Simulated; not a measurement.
A set of 12 reactions (ligand exchange), with CCSD(T)/CBS values in kJ/mol:

```csv
reaction,ΔE
`[CH3][AlH][O][SiH2]C` + `CC(=O)O` → `C[SiH2]OC(C)=O` + `[CH3][AlH][OH]`,25.9
`[SiH3]BCl` + `CCO` → `CCOBCl` + SiH₄,-169.4
`B[SiH2]C(=N)O` + `O[SiH2]F` → `B[SiH2]O[SiH2]F` + `N=CO`,-126.4
`[SiH3]C1B[SiH2]1` + `N=C1C[SiH2]1` → `[SiH3]/N=C1\C[SiH2]1` + `B1C[SiH2]1`,-5.4
`[OH][AlH][SH]` + `BO` → `B[O][AlH][OH]` + H₂S,-23.7
`B[SiH2][SiH2][SiH3]` + `C=CN[SiH3]` → `BN([SiH3])C=C` + `[SiH3][SiH2][SiH3]`,-151.5
`C[O][Ge]([OH])([SiH3])[Cl]` + `OBOCF` → `FCOBO[SiH3]` + `C[O][GeH]([OH])[Cl]`,-64.5
`[SiH3][SiH2]S` + `C[SiH](N)O` → `C[SiH](N)O[SiH3]` + `[SiH3]S`,-104.2
`N[SiH2][SeH]` + CH₃OH → `CO[SiH2]N` + H₂Se,-38.5
`C[NH][Al]([F])[Br]` + CH₃OH → `C[O][Al]([F])[Br]` + CH₃NH₂,-37.8
`O[SiH2][SiH2][SnH3]` + HI → `[SnH3][I]` + `O[SiH2][SiH3]`,-76.8
`O[SiH2]S[SiH2][SiH3]` + `O[SiH3]` → `[SiH3]O[SiH2][SiH3]` + `O[SiH2]S`,-35.5
```

Computed with an electronic-structure code on PBE0-D4/def2-TZVP structures; ΔE is electronic, products minus reactants. CCSD(T)/CBS adds triple-zeta CCSD(T) − MP2 to the extrapolated MP2 energy (def2 sets, frozen cores). This one scheme is used for every species. DFT in def2-TZVPP. B3LYP here is the variant with VWN-RPA as its local correlation; programs differ in this. def2 core potentials past Kr. For Br, Ge, I, Se, Sn outer-core shells are correlated without core-valence functions, which leaves a few kJ/mol of doubt a bond. Scalar relativity is left out up to krypton. One conformer a species, not always the lowest.

(1) Give the mean, mean absolute and largest difference (level minus CCSD(T)/CBS, kJ/mol) for: PBE-D4, r2SCAN-D4, ωB97X-V, ωB97M-V, B2PLYP, r2SCAN, B3LYP, MP2/def2-TZVPP, SCS-MP2/def2-TZVPP, CCSD(T)/def2-TZVPP, HF/def2-QZVPP, SCS-MP2/def2-QZVPP, HF/CBS(def2), MP2/CBS(def2). (An estimate is asked.)

The largest T1 diagnostic in the set is 0.015, for `CC(=O)O` (customary mark 0.02).

CCSD(T)/CBS is a level of theory with its own doubt, and the functionals carry their triple-zeta basis error, so these figures describe this set and don't rank the functionals.

Results:

(1) The program gave:
| level | mean | mean absolute | largest |
| --- | --- | --- | --- |
| PBE-D4 | 11.2 | 11.8 | 25.3 |
| r2SCAN-D4 | 2.1 | 3.2 | 8.4 |
| ωB97X-V | 0.1 | 1.7 | 5.0 |
| ωB97M-V | -1.1 | 1.5 | -6.1 |
| B2PLYP | -3.9 | 4.4 | -8.4 |
| r2SCAN | 2.0 | 3.0 | 8.7 |
| B3LYP | -2.9 | 4.7 | -11.3 |
| MP2/def2-TZVPP | -2.7 | 3.3 | -9.6 |
| SCS-MP2/def2-TZVPP | -5.5 | 5.8 | -13.0 |
| CCSD(T)/def2-TZVPP | -0.7 | 2.3 | 8.6 |
| HF/def2-QZVPP | -15.5 | 18.1 | -31.5 |
| SCS-MP2/def2-QZVPP | -5.5 | 5.8 | -12.9 |
| HF/CBS(def2) | -15.6 | 18.3 | -31.9 |
| MP2/CBS(def2) | -2.1 | 3.5 | -6.7 |

Wall times of runs on species here (2 to 14 atoms): PBE-D4/def2-TZVPP single point (47 runs), 0.2 to 6.5 s each on 2 to 4 threads, plus one NVIDIA H100 GPU for 4 of the runs; B97M-V/def2-TZVPP single point (38 runs), 0.55 to 18 s each on 2 to 4 threads, plus one NVIDIA H100 GPU for one of the runs; MP2/def2-QZVPP single point (37 runs), 3.5 to 41 s each on 2 to 4 threads, plus one NVIDIA H100 GPU for 4 of the runs; PBE0-D4/def2-TZVP vibrational analysis (38 runs), 2.9 s to 4 min each on 2 to 4 threads, plus one NVIDIA H100 GPU for 2 of the runs. They ran on various AMD EPYC, Arm Neoverse and Intel Xeon processors (where recorded). Some hosts and some GPUs were shared, and the program was a development build.
